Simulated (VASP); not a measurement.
# C4F in VASP: further runs

Runs on C4F. Level: PBE+D3(BJ). Tasks: single point.

All numbers are computed with VASP 6.6.1; they aren't measurements. Logs are shortened: lines on timing, memory, paths and dates and some standing lists are left out, and cuts for length are marked.

### Step 1. The slab as given

The cell holds a slab with vacuum, 10 atoms: a = 4.931 Å, b = 4.931 Å, c = 18.000 Å, α = 90.00°, β = 90.00°, γ = 120.00°.

The cell was built by a generator and needn't be a form met in nature.

### Step 2. Single point, PBE+D3(BJ)

The input, INCAR:

```
SYSTEM = C4F
  PREC = Accurate
  ENCUT = 520
  EDIFF = 1E-7
  ISMEAR = 0
  SIGMA = 0.1
  LREAL = .FALSE.
  LASPH = .TRUE.
  NELM = 100
  ALGO = Normal
  ISIF = 2
  LWAVE = .FALSE.
  LCHARG = .TRUE.
  LDIPOL = .TRUE.
  IDIPOL = 3
  DIPOL = 0.5 0.5 0.231
  GGA = PE
  IVDW = 12
  LELF = .TRUE.
  LVHAR = .TRUE.
  LVACPOTAV = .TRUE.
  NBANDS = 34
```

The input, KPOINTS:

```
regular mesh
0
G
  6 6 1
  0 0 0
```

The input, POSCAR:

```
C4F
1.0
    4.9314379192      0.0000000000      0.0000000000
   -2.4657189596      4.2707505152      0.0000000000
    0.0000000000      0.0000000000     18.0000000000
C F
8 2
Direct
    0.1666666667      0.3333333333      0.2222222222
    0.1666666667      0.8333333333      0.2222222222
    0.6666666667      0.3333333333      0.2222222222
    0.6666666667      0.8333333333      0.2222222222
    0.3333333333      0.1666666667      0.2222222222
    0.3333333333      0.6666666667      0.2222222222
    0.8333333333      0.1666666667      0.2222222222
    0.8333333333      0.6666666667      0.2222222222
    0.2635578062      0.5000000000      0.2666666667
    0.7364421938      0.5000000000      0.2666666667
```

Potentials or basis: VASP PAW PBE potentials, release 64 (C, F).

Command:

```
$ cat potpaw_PBE.64/C/POTCAR potpaw_PBE.64/F/POTCAR > POTCAR
$ mpirun -np 1 vasp_std > vasp.out
```

OUTCAR:

```text
SYSTEM = C4F
   PREC = Accurate
   ENCUT = 520
   EDIFF = 1E-7
   ISMEAR = 0
   LREAL = .FALSE.
   LASPH = .TRUE.
   NELM = 100
   ISIF = 2
   GGA = PE
   IVDW = 12
 IVDW          = 12

 ion  position               nearest neighbor table
   1  0.167  0.333  0.222-   9 1.07   5 1.42   6 1.42   7 1.42
   2  0.167  0.833  0.222-   6 1.42   5 1.42   8 1.42
   3  0.667  0.333  0.222-  10 1.07   7 1.42   8 1.42   5 1.42
   4  0.667  0.833  0.222-   8 1.42   7 1.42   6 1.42
   5  0.333  0.167  0.222-   1 1.42   2 1.42   3 1.42
   6  0.333  0.667  0.222-   9 1.07   2 1.42   1 1.42   4 1.42
   7  0.833  0.167  0.222-   3 1.42   4 1.42   1 1.42
   8  0.833  0.667  0.222-  10 1.07   4 1.42   3 1.42   2 1.42
   9  0.264  0.500  0.267-   1 1.07   6 1.07
  10  0.736  0.500  0.267-   8 1.07   3 1.07

  LATTYP: Found a hexagonal cell.
 ALAT       =     4.9314379192
 C/A-ratio  =     3.6500510186

  Lattice vectors:

 A1 = (   4.9314379192,   0.0000000000,   0.0000000000)
 A2 = (  -2.4657189596,   4.2707505152,   0.0000000000)
 A3 = (   0.0000000000,   0.0000000000,  18.0000000000)

Analysis of symmetry for initial positions (statically):
=====================================================================
 Subroutine PRICEL returns:
 Original cell was already a primitive cell.

 Routine SETGRP: Setting up the symmetry group for a
 hexagonal supercell.

 Subroutine GETGRP returns: Found  4 space group operations
 (whereof  2 operations were pure point group operations)
 out of a pool of 24 trial point group operations.

The static configuration has the point symmetry C_2 .
 The point group associated with its full space group is C_2v.

Analysis of symmetry for dynamics (positions and initial velocities):
=====================================================================
 Subroutine PRICEL returns:
 Original cell was already a primitive cell.

 Routine SETGRP: Setting up the symmetry group for a
 hexagonal supercell.

 Subroutine GETGRP returns: Found  4 space group operations
 (whereof  2 operations were pure point group operations)
 out of a pool of 24 trial point group operations.

The dynamic configuration has the point symmetry C_2 .
 The point group associated with its full space group is C_2v.

 Subroutine INISYM returns: Found  4 space group operations
 (whereof  2 operations are pure point group operations),
 and found     1 'primitive' translations

----------------------------------------------------------------------------------------

                                     Primitive cell

  volume of cell :     379.0969

  direct lattice vectors                    reciprocal lattice vectors
     4.931437919  0.000000000  0.000000000     0.202780612  0.117075441  0.000000000
    -2.465718960  4.270750515  0.000000000     0.000000000  0.234150882  0.000000000
     0.000000000  0.000000000 18.000000000     0.000000000  0.000000000  0.055555556

  length of vectors
     4.931437919  4.931437919 18.000000000     0.234150882  0.234150882  0.055555556

  position of ions in fractional coordinates (direct lattice)
     0.166666667  0.333333333  0.222222222
     0.166666667  0.833333333  0.222222222
     0.666666667  0.333333333  0.222222222
     0.666666667  0.833333333  0.222222222
     0.333333333  0.166666667  0.222222222
     0.333333333  0.666666667  0.222222222
     0.833333333  0.166666667  0.222222222
     0.833333333  0.666666667  0.222222222
     0.263557806  0.500000000  0.266666667
     0.736442194  0.500000000  0.266666667

  ion indices of the primitive-cell ions
   primitive index   ion index
                 1           1
                 2           2
                 3           3
                 4           4
                 5           5
                 6           6
                 7           7
                 8           8
                 9           9
                10          10

----------------------------------------------------------------------------------------

 KPOINTS: regular mesh

Automatic generation of k-mesh.
 Grid dimensions read from file:
 generate k-points for:    6    6    1

 Generating k-lattice:

  Cartesian coordinates                     Fractional coordinates (reciprocal lattice)
     0.033796769  0.019512574  0.000000000     0.166666667 -0.000000000  0.000000000
     0.000000000  0.039025147  0.000000000     0.000000000  0.166666667  0.000000000
     0.000000000  0.000000000  0.055555556     0.000000000  0.000000000  1.000000000

  Length of vectors
     0.039025147  0.039025147  0.055555556

  Shift w.r.t. Gamma in fractional coordinates (k-lattice)
     0.000000000  0.000000000  0.000000000

 Subroutine IBZKPT returns following result:
 ===========================================

 Found     13 irreducible k-points:

 Following reciprocal coordinates:
            Coordinates               Weight
  0.000000  0.000000  0.000000      1.000000
  0.166667  0.000000  0.000000      4.000000
  0.000000  0.166667  0.000000      2.000000
  0.333333  0.000000  0.000000      4.000000
  0.000000  0.333333  0.000000      2.000000
  0.500000 -0.000000  0.000000      2.000000
  0.000000  0.500000  0.000000      1.000000
  0.166667  0.166667  0.000000      4.000000
 -0.333333  0.166667  0.000000      2.000000
  0.333333  0.166667  0.000000      4.000000
 -0.166667  0.500000  0.000000      4.000000
  0.500000  0.333333  0.000000      4.000000
  0.333333  0.333333  0.000000      2.000000
   k-points           NKPTS =     13   k-points in BZ     NKDIM =     13   number of bands    NBANDS=     34
   number of dos      NEDOS =    301   number of ions     NIONS =     10
   total plane-waves  NPLWV = 224000
   dimension x,y,z NGX =    40 NGY =   40 NGZ =  140
   dimension x,y,z NGXF=    80 NGYF=   80 NGZF=  280
   ions per type =               8   2
   NGX,Y,Z   is equivalent  to a cutoff of  13.48, 13.48, 12.93 a.u.
   NGXF,Y,Z  is equivalent  to a cutoff of  26.97, 26.97, 25.86 a.u.
 SYSTEM =  C4F
   PREC   = accura    normal or accurate (medium, high low for compatibility)
   ISTART =      0    job   : 0-new  1-cont  2-samecut
   ICHARG =      2    charge: 1-file 2-atom 10-const
   ISPIN  =      1    spin polarized calculation?
   LNONCOLLINEAR =      F non collinear calculations
   LSORBIT =      F    spin-orbit coupling
   LASPH  =      T    aspherical Exc in radial PAW
   ENCUT  =  520.0 eV  38.22 Ry    6.18 a.u.   9.17  9.17 33.47*2*pi/ulx,y,z
   NELM   =    100;   NELMIN=  2; NELMDL= -5     # of ELM steps
   EDIFF  = 0.1E-06   stopping-criterion for ELM
   LREAL  =      F    real-space projection
   EDIFFG = 0.1E-05   stopping-criterion for IOM
   NSW    =      0    number of steps for IOM
   IBRION =     -1    ionic relax: 0-MD 1-quasi-New 2-CG
   NFREE  =      0    steps in history (QN), initial steepest desc. (CG)
   ISIF   =      2    stress and relaxation
   ISYM   =      2    0-nonsym 1-usesym 2-fastsym
   POTIM  = 0.5000    time-step for ionic-motion
   TEBEG  =    0.0;   TEEND  =   0.0 temperature during run
   PSTRESS=    0.0 pullay stress
   NELECT =      46.0000    total number of electrons
   NUPDOWN=      -1.0000    fix difference up-down
   EMIN   =  10.00;   EMAX   =-10.00  energy-range for DOS
   EFERMI =   0.00;   METHOD = LEGACY
   ISMEAR =     0;   SIGMA  =   0.10  broadening in eV -4-tet -1-fermi 0-gaus
   EFERMI_NEDOS =   21; number of points for ismear=-14 and -15
   IALGO  =     38    algorithm
   IMIX   =      4    mixing-type and parameters
     AMIX     =   0.40;   BMIX     =  1.00
     AMIX_MAG =   1.60;   BMIX_MAG =  1.00
  volume/ion in A,a.u.               =      37.91       255.83
  Fermi-wavevector in a.u.,A,eV,Ry     =   0.810483  1.531591  8.937436  0.656883
  Thomas-Fermi vector in A             =   1.919667
   LORBIT       =      0    0 simple, 1 ext, 2 COOP (PROOUT), +10 PAW based schemes
   GGA     = PE    functional components
   LHFCALC =     F    Hartree Fock is set to
   AEXX    =    0.0000 exact exchange contribution
   IVDW    =    12    specifies the selected vdW correction
   LEPSILON=     F    determine dielectric tensor
   LRPA    =     F    only Hartree local field effects (RPA)
 non-spin polarized calculation
 Gauss-broadening in eV      SIGMA  =   0.10
  energy-cutoff  :      520.00
  volume of cell :      379.10
 maximum number of plane-waves:     10258
 NGX is ok and might be reduce to    40
   NGX = 19   NGY = 19   NGZ = 67

 dipolmoment           0.000000      0.000000      0.000006 electrons x Angstroem

 number of electron      45.9999998 magnetization

 dipolmoment           0.000000      0.000000     -0.128605 electrons x Angstroem

 Free energy of the ion-electron system (eV)
  ---------------------------------------------------
  ext. energy  EPLUGINS =         0.00000000
  ---------------------------------------------------
  free energy    TOTEN  =       -45.50287569 eV

  energy without entropy =      -45.48965052  energy(sigma->0) =      -45.49626310

 E-fermi :  -0.3649     XC(G=0):  -2.8194

 val. band max:       -0.3879999821   @ k =  -0.1667   0.5000   0.0000
 cond. band min:      -0.2583619006   @ k =   0.3333   0.1667   0.0000
 fundamental gap:      0.1296380815
 Fermi energy:        -0.3649409991

 k-point     1 :       0.0000    0.0000    0.0000
  band No.  band energies     occupation
      1     -42.4881      2.00000
      2     -42.0832      2.00000
      3     -23.7489      2.00000
      4     -22.9824      2.00000
      5     -21.5873      2.00000
      6     -20.5054      2.00000
[... 26 lines left out ...]
     33       5.4457      0.00000
     34       5.9483      0.00000
[... 413 lines left out ...]
      4     -23.0793      2.00000
      5     -21.2544      2.00000
      6     -20.2328      2.00000
[... 26 lines left out ...]
     33       4.8653      0.00000
     34       5.3971      0.00000

------------------------ aborting loop because EDIFF is reached ----------------------------------------

 Edisp (eV)   -0.75072

 E8    (eV) :    -0.2273

  FORCE on cell =-STRESS in cart. coord.  units (eV):
  Direction    XX          YY          ZZ          XY          YZ          ZX
  --------------------------------------------------------------------------------------
  -------------------------------------------------------------------------------------
  Total      19.46351    99.47193    89.26039     0.00000     0.00000     0.00000
  in kB      82.25862   420.39819   377.24119     0.00000     0.00000     0.00000
  external pressure =      293.30 kB  Pullay stress =        0.00 kB

 VOLUME and BASIS-vectors are now :
 -----------------------------------------------------------------------------
  energy-cutoff  :      520.00
  volume of cell :      379.10
      direct lattice vectors                 reciprocal lattice vectors
     4.931437919  0.000000000  0.000000000     0.202780612  0.117075441  0.000000000
    -2.465718960  4.270750515  0.000000000     0.000000000  0.234150882  0.000000000
     0.000000000  0.000000000 18.000000000     0.000000000  0.000000000  0.055555556

 POSITION                                       TOTAL-FORCE (eV/Angst)
 -----------------------------------------------------------------------------------
      0.00000      1.42358      4.00000        -1.545435    -25.759590    -25.742185
     -1.23286      3.55896      4.00000        -0.000000      3.393763     -1.629817
      2.46572      1.42358      4.00000         1.545435    -25.759590    -25.742185
      1.23286      3.55896      4.00000         0.000000      4.966174     -2.939887
      1.23286      0.71179      4.00000         0.000000     -4.966174     -2.939887
     -0.00000      2.84717      4.00000        -1.545435     25.759590    -25.742185
      3.69858      0.71179      4.00000         0.000000     -3.393763     -1.629817
      2.46572      2.84717      4.00000         1.545435     25.759590    -25.742185
      0.06686      2.13538      4.80000         2.241421      0.000000     56.054074
      2.39886      2.13538      4.80000        -2.241421      0.000000     56.054074
 -----------------------------------------------------------------------------------
    total drift:                                0.000000      0.000000      0.002988

  FREE ENERGIE OF THE ION-ELECTRON SYSTEM (eV)
  ---------------------------------------------------
  free  energy   TOTEN  =       -46.2535929271 eV

  energy  without entropy=      -46.2403677567  energy(sigma->0) =      -46.24698034

 vacuum level on the upper side and lower side of the slab         1.557         2.662
```

Wall time 4.1 min (1 thread of AMD EPYC 9R45 (Zen 5), shared host); peak memory 0.52 GiB.

Results:

```
Free energy                     : -46.2536 eV
Largest force                   : 56.099 eV/Å
Band gap on the k mesh          : none (metal or under the smearing width)
Dispersion energy per atom      : -0.075 eV
Work function of the upper face : 1.92 eV
Work function of the lower face : 3.03 eV
```

Forces on the atoms (eV/Å):
```
C    -1.545 -25.760 -25.742
C     0.000   3.394  -1.630
C     1.545 -25.760 -25.742
C     0.000   4.966  -2.940
C     0.000  -4.966  -2.940
C    -1.545  25.760 -25.742
C     0.000  -3.394  -1.630
C     1.545  25.760 -25.742
F     2.241   0.000  56.054
F    -2.241   0.000  56.054
```

Levels at points of the mesh, in eV from the Fermi level:
```tsv
k point	band 21	band 22	band 23	band 24	band 25	band 26
(0.00, 0.00, 0.00)	-3.85	-2.97	-1.68	0.55	1.00	1.68
(0.50, 0.00, 0.00)	-4.31	-4.29	-0.18	-0.09	2.84	2.86
(0.00, 0.50, 0.00)	-4.68	-3.55	-0.21	0.93	2.57	2.94
```

Caveat: the standard files for N, O and F lose accuracy on very short bonds.

[end of part 1 of 2]
